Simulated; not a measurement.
All numbers below come from DFT PBE, scalar-relativistic, plane waves, PAW. Each cell gets a short relaxation within its symmetry: 420 eV, a coarse mesh through Γ, smearing of 0.2 eV, at most 16 steps to 0.08 eV/Å and 0.8 GPa. No spin polarisation. Energies are free energies per atom, good to about 0.1 eV/atom between metallic cells, end volumes are rough, and groups of ends are read at 0.1 Å.

Two trial cells of Sn3C5, not yet relaxed:

Cell 1.

```yaml
crystal:
  lattice:
    - [6.30000, 0.00000, 0.00000]
    - [-3.15000, 5.45596, 0.00000]
    - [0.00000, 0.00000, 4.12000]
  atoms:
    - { symbol: Sn, position: [0.35000, 0.00000, 0.50000] }
    - { symbol: Sn, position: [0.65000, 0.65000, 0.50000] }
    - { symbol: Sn, position: [0.00000, 0.35000, 0.50000] }
    - { symbol: C, position: [0.33333, 0.66667, 0.00000] }
    - { symbol: C, position: [0.00000, 0.69000, 0.00000] }
    - { symbol: C, position: [0.66667, 0.33333, 0.00000] }
    - { symbol: C, position: [0.31000, 0.31000, 0.00000] }
    - { symbol: C, position: [0.69000, 0.00000, 0.00000] }
```

Cell 2.

```yaml
crystal:
  lattice:
    - [4.68298, 0.00000, 0.00000]
    - [0.00000, 4.68298, 0.00000]
    - [0.00000, 0.00000, 7.20203]
  atoms:
    - { symbol: Sn, position: [0.00000, 0.50000, 0.50000] }
    - { symbol: Sn, position: [0.50000, 0.00000, 0.50000] }
    - { symbol: Sn, position: [0.50000, 0.50000, 0.00000] }
    - { symbol: C, position: [0.20337, 0.00000, 0.00000] }
    - { symbol: C, position: [0.79663, 0.00000, 0.00000] }
    - { symbol: C, position: [0.00000, 0.20337, 0.00000] }
    - { symbol: C, position: [0.00000, 0.79663, 0.00000] }
    - { symbol: C, position: [0.00000, 0.00000, 0.50000] }
```

Problem. Does the order of the two change on relaxation?

Solution. As given, cell 2 is lower by 0.48 eV/atom. Relaxed, cell 1 is lower by 0.70 eV/atom, so the order turns round. Cell 1 goes from P-62m at 17.7 Å³/atom to P-62m at 13.5 Å³/atom and gains 1.32 eV/atom. Cell 2 goes from P4/mmm at 19.7 Å³/atom to P4/mmm at 17.6 Å³/atom and gains 0.14 eV/atom. The closest pair in cell 1 goes from C–C at 2.18 Å to C–C at 1.55 Å. The closest pair in cell 2 goes from C–C at 1.35 Å to C–C at 1.46 Å. At the end: counting C atoms around Sn (those within 1.25 times the shortest such distance or 1.15 times the sum of covalent radii, 1.27 where that leaves under three; a plus sign parts nearer from farther groups; the shortest distance is added where it exceeds 1.18 times the sum of covalent radii; a slash parts the counts of unlike sites), cell 1 has Sn 2+4 and cell 2 has Sn 2/8 from 2.6 Å. Cell 1 holds C–C nets (shortest 1.55 Å); cell 2 holds C–C units of three or more atoms (shortest 1.46 Å). The lowest end among all the guesses of this search lies 1.17 eV/atom under the better of the two.

Weakly bound directions are ill-defined at this level, which has no dispersion term (P4/mmm), and this can change margins and order among such cells.

Time and hardware: of two of the runs behind this (PBE cell relaxation; inputs of 8 atoms), the shorter needed 31 s of wall time and the longer 94 s, on one thread of Arm Neoverse V2. Launch command: `dft run input.yaml --threads 1 --pin off --max-ram 2560MiB --backend cpu --events-out ev --progress --plain --runs-dir out`. The hosts were shared, and the program was a development build.
